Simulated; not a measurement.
RbH (CsCl type), relaxed with r2SCAN. Space group Pm-3m (No. 221), cubic; conventional cell a = 3.568 Å, 22.72 Å³ an atom. Rb has 8 H at 3.09 Å; H has 8 Rb at 3.09 Å.

The axes x, y and z are those of this cell:
```
CELL_PARAMETERS angstrom
3.56842 0.00000 0.00000
0.00000 3.56842 0.00000
0.00000 0.00000 3.56842
ATOMIC_POSITIONS crystal
Rb 0.00000 0.00000 0.00000
H 0.50000 0.50000 0.50000
```

Unstrained: The PBE gap is indirect, 2.370 eV (R to X), below the direct gap of 3.235 eV at X. r2SCAN gives an indirect gap of 2.942 eV, from R to X; the least direct gap is 3.813 eV at X. With HSE06 the valence top lies at R and the conduction bottom at X, 3.317 eV higher; the smallest vertical gap, at X, is 4.301 eV. Meshes: PBE 8×8×8, r2SCAN 8×8×8, HSE06 6×6×6. Strains are changes of length per length. After each strain the atoms were relaxed again with r2SCAN within the symmetry that the strain leaves, so tilts or polar shifts that break it weren't tested; points keep the names that they have in the unstrained zone. No spin polarisation. The prototype was imposed, so other structures may be more stable.

(1) For epitaxial -0.85 % in the plane normal to [111], how far does the free direction move, and what happens to the gap?

(2) Estimate what uniaxial +4.44 % along [111], other directions held does to the gap.

(3) For epitaxial +5.73 % in the xy plane, how far does the free direction move, and what happens to the gap?

(4) Order the strained cells by their HSE06 gap, smallest first.
A. uniaxial +4.44 % along [111], other directions held
B. epitaxial +5.73 % in the xy plane
C. epitaxial -0.85 % in the plane normal to [111]

## Answers

(1) The normal strain at zero normal stress is +0.95 %, 1.11 of the in-plane strain with the sign turned. PBE: the gap goes from 2.370 to 2.381 eV (+0.011 eV). r2SCAN: the gap goes from 2.942 to 2.955 eV (+0.013 eV). HSE06: the gap goes from 3.317 to 3.332 eV (+0.015 eV).

(2) PBE: the gap goes from 2.370 to 2.304 eV (-0.066 eV). r2SCAN: the gap goes from 2.942 to 2.864 eV (-0.078 eV). HSE06: the gap goes from 3.317 to 3.237 eV (-0.080 eV). The r2SCAN energy rises by 2.6 meV an atom.

(3) The normal strain at zero normal stress is +0.78 %, -0.14 of the in-plane strain with the sign turned. PBE: the gap goes from 2.370 to 2.116 eV (-0.254 eV). r2SCAN: the gap goes from 2.942 to 2.662 eV (-0.280 eV). HSE06: the gap goes from 3.317 to 3.023 eV (-0.294 eV).

(4) B (3.02 eV), A (3.24 eV), C (3.33 eV).

The meshes of the hybrids are coarse, so their gaps aren't converged to the digits shown.

Cost: 15 timed runs behind this (inputs of 2 atoms) needed 1.4 to 85 s of wall time each (median 5.8 s), on 2 to 4 threads (processor not recorded). Among them: PBE band structure, 1.4 s on 2 threads; PBE single point (3 runs), 2.2 to 3.3 s each on 4 threads; r2SCAN single point (4 runs), 3.1 to 6.8 s each on 2 to 4 threads; PBE relaxation, 5.8 s on 2 threads; r2SCAN relaxation, 6.1 s on 2 threads; HSE06 single point (4 runs), 33 to 85 s each on 2 to 4 threads. Launch command of the longest: `dft run input.yaml --threads 4 --pin off --max-ram 3686MiB --backend cpu --events-out ev --progress --plain --runs-dir out`. Each time covers all that its run computed. The program was a development build.
